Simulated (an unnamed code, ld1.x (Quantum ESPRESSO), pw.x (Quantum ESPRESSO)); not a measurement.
# From atom to crystal: RRKJ potential for Li

lithium, norm-conserving RRKJ (Kleinman–Bylander form), made with ld1.x (Quantum ESPRESSO) 7.5 (PBE, scalar-relativistic). Core [He], reference 2s0.5 2p0.5. Waves: 2p (bound): rc 4.20 bohr; 2s (bound): rc 2.45 bohr. Local part: the s channel. Core correction: a·sin(br)/r model core, default radius (core density twice the valence density).

Atomic tests: cutoffs needed: 6 Ry and 6 Ry (the cutoffs (Ry, on a coarse ladder) from which the occupation-weighted sum of valence levels, in a spherical-Bessel basis at the reference potential, stays within 10 and 1 mRy of its value at 400 Ry); ghost test: no extra level below or beside the all-electron valence levels (p, s, d, f tested) (spherical-Bessel basis up to 400 Ry, 20 bohr box); largest excitation error: +3.2 meV (all-electron minus pseudo) for 2s0.5 2p0, out of 3 test configurations.

Crystal test: fcc Li in pw.x 7.5, no spin, 13³ k-points, Fermi–Dirac smearing 0.01 Ry, cutoffs 50/200 Ry. The reference is all-electron LAPW (unnamed code) with the same functional, mesh and smearing; V0 and B0 come from Birch–Murnaghan fits to the pressures at five volumes. Errors are pseudo minus all-electron; Δ is the rms difference of the E(V) curves that follow from these fits, minima aligned, over ±6 % about the mean V0. Mesh and smearing are coarse, so the numbers serve the comparison and aren't converged zero-temperature values; the lattice is a test structure that the element need not adopt.

All-electron: a0 = 4.329 Å (V0 = 20.28 Å³/atom), B0 = 13.7 GPa.

How far does the potential miss the all-electron equation of state?

mean pressure error (GPa): -0.83. The pressure does not cross zero within the volumes sampled, so no fit is given. The largest radius (4.20 bohr) exceeds half the bond length (2.90 bohr), so the spheres overlap, which is one possible source of error among others. This is a poor potential for the solid.

```json
{"V (Å³/atom)": "19.331", "P all-electron (GPa)": "0.71", "P pseudo (GPa)": "-0.31"}
{"V (Å³/atom)": "19.839", "P all-electron (GPa)": "0.31", "P pseudo (GPa)": "-0.60"}
{"V (Å³/atom)": "20.348", "P all-electron (GPa)": "-0.05", "P pseudo (GPa)": "-0.86"}
{"V (Å³/atom)": "20.857", "P all-electron (GPa)": "-0.37", "P pseudo (GPa)": "-1.10"}
{"V (Å³/atom)": "21.365", "P all-electron (GPa)": "-0.66", "P pseudo (GPa)": "-1.31"}
```

At the middle volume, how do free energy and pressure move when the wave cutoff is lowered (ecutrho kept at four times it)?

```csv
cutoff (Ry),shift of F (meV/atom),shift of P (GPa)
22,+1.1,-0.00
30,+0.5,-0.00
40,+0.2,-0.00
```

Input at the middle volume:

```
&control
  calculation='scf', prefix='x', pseudo_dir='./', outdir='./tmp', tstress=.true., disk_io='low'
/
&system
  ibrav=0, nat=1, ntyp=1, ecutwfc=50, ecutrho=200, nbnd=7,
  occupations='smearing', smearing='fd', degauss=0.01
/
&electrons
  conv_thr=1e-09, mixing_beta=0.4, electron_maxstep=70
/
ATOMIC_SPECIES
Li 1.0 Li.UPF
CELL_PARAMETERS angstrom
  0.00000000 2.16685863 2.16685863
  2.16685863 0.00000000 2.16685863
  2.16685863 2.16685863 0.00000000
ATOMIC_POSITIONS crystal
Li 0.0000 0.0000 0.0000
K_POINTS automatic
13 13 13 0 0 0
```

```bash
pw.x < Li.scf.in > Li.scf.out
```

Lines of the output:

```
Message from routine setup:
     using ibrav=0 with symmetry is DISCOURAGED, use correct ibrav instead
     lattice parameter (alat)  =       5.7909  a.u.
     unit-cell volume          =     137.3151 (a.u.)^3
     number of electrons       =         1.00
     number of Kohn-Sham states=            7
     kinetic-energy cutoff     =      50.0000  Ry
     charge density cutoff     =     200.0000  Ry
     scf convergence threshold =      1.0E-09
     Exchange-correlation= PBE
     number of k points=    84  Fermi-Dirac smearing, width (Ry)=  0.0100
     iteration #  1     ecut=    50.00 Ry     beta= 0.40
     total energy              =      -0.63772255 Ry
     estimated scf accuracy    <       0.00052784 Ry
     iteration #  2     ecut=    50.00 Ry     beta= 0.40
     total energy              =      -0.63772086 Ry
     estimated scf accuracy    <       0.00018944 Ry
     iteration #  3     ecut=    50.00 Ry     beta= 0.40
     total energy              =      -0.63772138 Ry
     estimated scf accuracy    <       0.00000002 Ry
     iteration #  4     ecut=    50.00 Ry     beta= 0.40
     the Fermi energy is     0.4354 ev
!    total energy              =      -0.63772138 Ry
     estimated scf accuracy    <          1.0E-10 Ry
     smearing contrib. (-TS)   =      -0.00231150 Ry
     The total energy is F=E-TS. E is the sum of the following terms:
     one-electron contribution =       0.41026437 Ry
     hartree contribution      =       0.00136456 Ry
     xc contribution           =      -0.48719505 Ry
     ewald contribution        =      -0.55984375 Ry
     convergence has been achieved in   4 iterations
          total   stress  (Ry/bohr**3)                   (kbar)     P=       -8.65
```

The run at the middle volume (84 k-points, 4 iterations) took about 7.7 s on one core of a shared host (Neoverse-N1, 64 threads, 498 GiB, load 31).
